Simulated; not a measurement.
**Al2InAs3: the band gap up the ladder of functionals**

The task here is to estimate one member of a computed series from the others.

Program: an electronic-structure code. PAW datasets, plane waves. Note: simulated data, non-magnetic, for a generated structure that need not be the stable one.

## Starting point

The cell was relaxed beforehand with r2SCAN.

It is orthorhombic, Imm2 (No. 44); conventional cell a = 4.107 Å, b = 12.327 Å, c = 5.820 Å, 24.55 Å³ an atom. Al has 4 As at 2.45–2.47 Å; As has 3 Al at 2.46–2.47 Å and 1 In at 2.64 Å; In has 4 As at 2.62–2.64 Å; As has 2 Al at 2.45 Å and 2 In at 2.62 Å.

As a file:

```
CELL_PARAMETERS angstrom
-2.05349 6.16350 2.91008
2.05349 -6.16350 2.91008
2.05349 6.16350 -2.91008
ATOMIC_POSITIONS crystal
Al 0.66879 0.99995 0.66884
As 0.43842 0.26321 0.17521
Al 0.33111 0.99995 0.33116
As 0.08799 0.26321 0.82479
In 0.00109 0.00109 0.00000
As 0.72260 0.22260 0.50000
```

Set-up of the first run:

input.yaml reads:

```yaml
crystal:
  lattice:
    - [-2.0534889715, 6.1635004519, 2.9100849535]
    - [2.0534889715, -6.1635004519, 2.9100849535]
    - [2.0534889715, 6.1635004519, -2.9100849535]
  atoms:
    - { symbol: Al, position: [0.6687869419, 0.9999501093, 0.6688368327] }
    - { symbol: As, position: [0.4384200729, 0.2632072993, 0.1752127735] }
    - { symbol: Al, position: [0.3311132766, -4.98907e-05, 0.3311631673] }
    - { symbol: As, position: [0.0879945258, 0.2632072993, 0.8247872265] }
    - { symbol: In, position: [0.0010852465, 0.0010852465, 0.0] }
    - { symbol: As, position: [0.7225999364, 0.2225999364, 0.5] }
kpoints:
  mp_grid: { grid: [8, 8, 8] }
  band_path:
    path:
      - [[0.0, 0.0, 0.0], [0.5, -0.5, 0.5], [0.2777504413013, -0.2777504413013, 0.7222495586987]]
      - [[-0.2777504413013, 0.2777504413013, 0.2777504413013], [0.0, 0.0, 0.0], [0.3057309542419, 0.3057309542419, -0.3057309542419]]
      - [[0.6942690457581, -0.3057309542419, 0.3057309542419], [0.5, -0.5, 0.5]]
      - [[0.0, 0.0, 0.0], [5.780857261208e-18, 0.5, -5.780857261208e-18], [0.25, 0.25, 0.25], [0.5, 4.112035372191e-17, -4.112035372191e-17], [0.0, 0.0, 0.0], [-2.921314786489e-17, 2.921314786489e-17, 0.5], [0.25, 0.25, 0.25]]
    npoints: 10
hamiltonian:
  xc: pbe
scf:
  occupations: { method: fermi_dirac, width: 0.02 }
  n_extra_bands: 5
output:
  forces: true
  stress: true
  eigenvalues: true
  write_density: true
  write_potential: true
  elf: true
  volumetric_format: npy
```

The run is started by

```bash
dft run input.yaml --threads 4 --pin off --max-ram 6451MiB --backend cpu --events-out ev --progress --plain --runs-dir out
```

Among the steps run: Band structure with PBE; r2SCAN; Single point with HSE06; Single point with PBE+SOC; PBE0 at the same geometry.

One of the session's tables, all rows but one given; the rest of the session is left out.

| level | gap (eV) |
| --- | --- |
| PBE | ? |
| r2SCAN | 1.62 |
| HSE06 | 1.90 |
| PBE+SOC | 1.00 |
| PBE0 | 2.52 |

Q: Estimate the row for PBE from the others.

As computed: gap (eV): 1.08. In the column «gap (eV)» it lies between PBE+SOC (1.00) and r2SCAN (1.62).

Meshes: PBE 8×8×8, r2SCAN 8×8×8, HSE06 4×4×4, PBE+SOC 8×8×8, PBE0 4×4×4

What this shows: The gap runs from 1.00 eV (PBE+SOC) to 2.52 eV (PBE0). PBE reaches 57 % of the HSE06 value, and r2SCAN 85 %. PBE0 lies 0.62 eV above HSE06, which differs from it by screening the long-range exchange.

To keep in mind: Warnings in the runs' records: stress scf threshold loose, stress exchange threshold loose.

Time and hardware: 5 timed runs behind this (inputs of 6 atoms) took 22 s to 2.7 min of wall time each (median 93 s), on 4 threads of Arm Neoverse V2. Among them: PBE band structure, 22 s; r2SCAN single point, 35 s; HSE06 single point, 2.5 min; PBE0 single point, 2.7 min. This isn't a like-for-like benchmark. The hosts were shared, and the program was a development build.
